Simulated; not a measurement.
Level of theory: DFT PBE+D3(BJ), scalar-relativistic, plane waves, PAW. Settings: cutoff 420 eV, Γ-centred meshes spaced at most about 0.3 Å⁻¹, and about 0.25 Å⁻¹ or finer for metals (2π included), Gaussian smearing. No spin polarisation.

All energies are static (0 K, no zero-point motion).

Two relaxed structures of P2C2O:

1.

```xyz
5
Lattice="2.8709 0.0000 0.0000 -1.4355 2.4863 0.0000 0.0000 0.0000 7.2415" Properties=species:S:1:pos:R:3 pbc="T T T"
P     0.0000    1.6575    1.5689
P     1.4355    0.8288    5.6725
C     0.0000    1.6575    5.1180
C     1.4355    0.8288    2.1234
O     0.0000    0.0000    0.0000
```

2.

```xyz
5
Lattice="-1.8245 2.6871 3.1067 1.8245 -2.6871 3.1067 1.8245 2.6871 -3.1067" Properties=species:S:1:pos:R:3 pbc="T T T"
P     1.8245    1.3272    0.0000
P     0.0000    1.3599    3.1067
C     1.1592    0.0000    3.1067
C     0.6653    2.6871    0.0000
O     0.0000    0.0000    0.0000
```

Question: Which form is favoured at zero pressure, and by what margin per atom?

Answer: Cell 1 is lower, by 0.31 eV/atom. Cell 1 has space group P-3m1 (No. 164), 10.3 Å³/atom and no gap on its mesh; cell 2 has space group Immm (No. 71), 12.2 Å³/atom and no gap. Counting C or P atoms around O (for each partner element, those within 1.25 times its shortest distance or 1.15 times the sum of covalent radii, where it is the nearest in units of that sum or under 1.3; the shortest distance is added where it is long for a bond), cell 1 has O 6 from 2.3 Å and cell 2 has O 4 from 2.3 Å. Cell 2 holds C–C pairs (shortest 1.33 Å); in cell 1 the shortest C–C distance is 2.87 Å. Even the lower one lies +0.39 eV/atom against the reference forms of the elements (uncorrected), so neither is stable at this level. Both come from invented guesses. Shaken at random and relaxed again, cell 1 falls into a cell with space group P1 (No. 1), 0.53 eV/atom lower and the lowest form computed, so it is a saddle point or a shallow minimum.

Cells without such a test can be saddle points. Some structure types and database cells were kept out of the candidates from the start, so a known form may be missing.
